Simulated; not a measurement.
Zn₄SeS₃: competing structures

Theory: DFT PBE, scalar-relativistic, plane waves, PAW. Settings: cutoff 420 eV, Γ-centred meshes spaced at most about 0.3 Å⁻¹ (2π included), Gaussian smearing. No spin polarisation.

Energies over the elements count from the elements' standard structures at the same level, with no fitted energy shifts.

Temperature and zero-point effects are left out. The comparison covers the computed candidates alone. Kohn–Sham gaps at this level usually fall short of measured ones. The reference forms of S and Se are held partly by dispersion forces, which this level lacks.

Invented guesses were relaxed alike, and ends that match in structure were merged. ΔE counts from the first row. Coordination counts S or Se atoms around Zn (for each partner element, those within 1.25 times its shortest distance or 1.15 times the sum of covalent radii, where it is the nearest in units of that sum or under 1.3). The ends were matched against large subsets of the Crystallography Open Database and the Materials Project, so a missing match doesn't prove that a structure is unreported.

```json
{"#": "1", "reached from": "Se and S ordered on zinc blende sites", "type and space group": "I-42m (No. 121)", "atoms": "8", "Å³/atom": "21.0", "coordination": "Zn 4", "ΔE (meV/atom)": "0", "gap on mesh (eV)": "1.76", "in databases": "no match"}
{"#": "2", "reached from": "Se and S ordered on zinc blende sites", "type and space group": "P-4m2 (No. 115)", "atoms": "8", "Å³/atom": "21.0", "coordination": "Zn 4", "ΔE (meV/atom)": "1", "gap on mesh (eV)": "1.70", "in databases": "no match"}
{"#": "3", "reached from": "Se and S ordered on zinc blende sites", "type and space group": "P-43m (No. 215)", "atoms": "8", "Å³/atom": "21.0", "coordination": "Zn 4", "ΔE (meV/atom)": "2", "gap on mesh (eV)": "1.73", "in databases": "no match"}
{"#": "4", "reached from": "Se and S ordered on wurtzite sites", "type and space group": "P3m1 (No. 156)", "atoms": "8", "Å³/atom": "21.0", "coordination": "Zn 4", "ΔE (meV/atom)": "7", "gap on mesh (eV)": "1.51", "in databases": "no match"}
```

The first two are tied within the noise. The first: Space group I-42m (No. 121), tetragonal, a = 5.516 Å, c = 11.026 Å. Zn is surrounded by 3 S at 2.36–2.37 Å and 1 Se at 2.46 Å; Se is surrounded by 4 Zn at 2.46 Å; S on a site of symmetry -4 is surrounded by 4 Zn at 2.37 Å; around S on a site of symmetry -42m lie 4 Zn at 2.36 Å. Its energy over the elements is −0.789 eV/atom. A negative formation energy is needed for stability but isn't enough: competing phases decide. An observed structure of this formula, if there is one, may be missing.

```
Zn Se S
1.0
    -2.75797    2.75797    5.51284
     2.75797   -2.75797    5.51284
     2.75797    2.75797   -5.51284
Zn Se S
4 1 3
Direct
  0.37010 0.88640 0.00000
  0.11360 0.11360 0.48371
  0.88640 0.37010 0.00000
  0.62990 0.62990 0.51629
  0.50000 0.50000 0.00000
  0.75000 0.25000 0.50000
  0.25000 0.75000 0.50000
  0.00000 0.00000 0.00000
```

The second: Space group P-4m2 (No. 115), tetragonal, a = 3.901 Å, c = 11.028 Å. Zn on its first site is surrounded by 4 S at 2.37 Å; Zn on its second site has 2 S at 2.37 Å and 2 Se at 2.45 Å; Se has 4 Zn at 2.45 Å; S on a site of symmetry -4m2 is surrounded by 4 Zn at 2.37 Å; 1 more site not described. Counting S or Se atoms around Zn, the first and the second both have Zn 4. Shaken at random and relaxed again, row 2 came back. Shaken at random and relaxed again, row 3 came back. Cells without such a test can be saddle points.

```cif
data_structure
_symmetry_space_group_name_H-M 'P-4m2'
_symmetry_Int_Tables_number 115
_cell_length_a 3.9006
_cell_length_b 3.9006
_cell_length_c 11.0276
_cell_angle_alpha 90.000
_cell_angle_beta 90.000
_cell_angle_gamma 90.000
_cell_volume 167.78
loop_
_atom_site_label
_atom_site_type_symbol
_atom_site_symmetry_multiplicity
_atom_site_Wyckoff_symbol
_atom_site_fract_x
_atom_site_fract_y
_atom_site_fract_z
_atom_site_occupancy
Zn1 Zn 2 g 0.50000 0.00000 0.87852 1
Zn2 Zn 2 g 0.50000 0.00000 0.36487 1
Se1 Se 1 d 0.00000 0.00000 0.50000 1
S1 S 1 a 0.00000 0.00000 0.00000 1
S2 S 2 f 0.50000 0.50000 0.24318 1
```
